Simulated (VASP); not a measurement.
# TlCl: atomisation energy, by ENCUT and potentials

TlCl, molecule in box, 2 atoms in the cell.

| ENCUT (eV) | Potentials | Atomisation energy (eV) | Shortest bond (Å) |
|---|---|---|---|
| 390 | Cl_GW, Tl_d_GW | 4.43 | 2.515 |
| 390 | Cl, Tl | 4.33 | 2.559 |
| 625 | Cl_h, Tl_d | 4.41 | 2.517 |

Limits: Spin-orbit coupling, left out here, lowers the free atoms of heavy p elements, by some tenths of an eV to about one.

## Input of the first row

INCAR.step1:
```
SYSTEM = TlCl
PREC     = Accurate       ! precision mode
ENCUT    = 390            ! plane-wave cutoff, eV
EDIFF    = 1E-6           ! SCF threshold, eV
ISMEAR   = 0              ! smearing method
SIGMA    = 0.002          ! smearing width, eV
LREAL    = .FALSE.        ! projectors in reciprocal space
LASPH    = .TRUE.         ! aspherical terms in the spheres
ALGO     = All            ! electronic algorithm
NELM     = 300            ! most SCF steps
LWAVE    = .FALSE.        ! write WAVECAR
LCHARG   = .FALSE.        ! write CHGCAR
GGA      = PE             ! functional
LHFCALC  = .TRUE.         ! exact exchange
HFSCREEN = 0.2            ! screening, 1/A
ISYM     = 0            
ISPIN    = 2              ! spin polarisation
MAGMOM   = 1              ! initial moments
ISEARCH  = 1            
LMAXMIX  = 4              ! l up to which the mixer works
NBANDS   = 10             ! bands
PRECFOCK = Fast          
```

INCAR.step2, as INCAR.step1 but for:
```
- NBANDS = 10
+ NBANDS = 14
```

INCAR.step3, as INCAR.step2 but for:
```
- SIGMA = 0.002
- NELM = 300
- ISPIN = 2
- MAGMOM = 1
- LMAXMIX = 4
- NBANDS = 14
+ SIGMA = 0.01
+ NELM = 120
+ IBRION = 2
+ NSW = 40
+ EDIFFG = -0.01
```

KPOINTS:
```
Automatic mesh
0
Gamma
  1 1 1
  0 0 0
```

POSCAR.step1:
```
Cl
1.0
   12.0000000000      0.0000000000      0.0000000000
    0.0000000000     12.4000000000      0.0000000000
    0.0000000000      0.0000000000     12.8000000000
Cl
1
Direct
    0.5000000000      0.5000000000      0.5000000000
```

POSCAR.step2:
```
Tl
1.0
   12.0000000000      0.0000000000      0.0000000000
    0.0000000000     12.4000000000      0.0000000000
    0.0000000000      0.0000000000     12.8000000000
Tl
1
Direct
    0.5000000000      0.5000000000      0.5000000000
```

POSCAR.step3:
```
TlCl
1.0
   12.5300000000      0.0000000000      0.0000000000
    0.0000000000     12.5300000000      0.0000000000
    0.0000000000      0.0000000000     12.5300000000
Cl Tl
1 1
Direct
    0.5000000007      0.4999999993      0.3989608319
    0.4999999993      0.5000000007      0.6010391681
```

Commands (each step's output is kept before the next begins):
```
cat potpaw_PBE.64/Cl_GW/POTCAR > POTCAR
cp INCAR.step1 INCAR
cp POSCAR.step1 POSCAR
mpirun -np 4 vasp_gam > vasp.out
cat potpaw_PBE.64/Tl_d_GW/POTCAR > POTCAR
rm WAVECAR CHG
cp INCAR.step2 INCAR
cp POSCAR.step2 POSCAR
mpirun -np 4 vasp_gam > vasp.out
cat potpaw_PBE.64/Cl_GW/POTCAR potpaw_PBE.64/Tl_d_GW/POTCAR > POTCAR
rm WAVECAR CHG
cp INCAR.step3 INCAR
cp POSCAR.step3 POSCAR
mpirun -np 4 vasp_gam > vasp.out
```

Changes of the last row against the first:
```
(step 1)
- ENCUT = 390
+ ENCUT = 625
(step 2)
- ENCUT = 390
- NBANDS = 14
+ ENCUT = 625
+ NBANDS = 12
(step 3)
- ENCUT = 390
+ ENCUT = 625
- cat potpaw_PBE.64/Cl_GW/POTCAR > POTCAR
- cat potpaw_PBE.64/Tl_d_GW/POTCAR > POTCAR
- cat potpaw_PBE.64/Cl_GW/POTCAR potpaw_PBE.64/Tl_d_GW/POTCAR > POTCAR
+ cat potpaw_PBE.64/Cl_h/POTCAR > POTCAR
+ cat potpaw_PBE.64/Tl_d/POTCAR > POTCAR
+ cat potpaw_PBE.64/Cl_h/POTCAR potpaw_PBE.64/Tl_d/POTCAR > POTCAR
```

VASP 6.6.1 took 393 s on 4 cores (Intel Xeon 6975P-C (Granite Rapids)), a shared host.
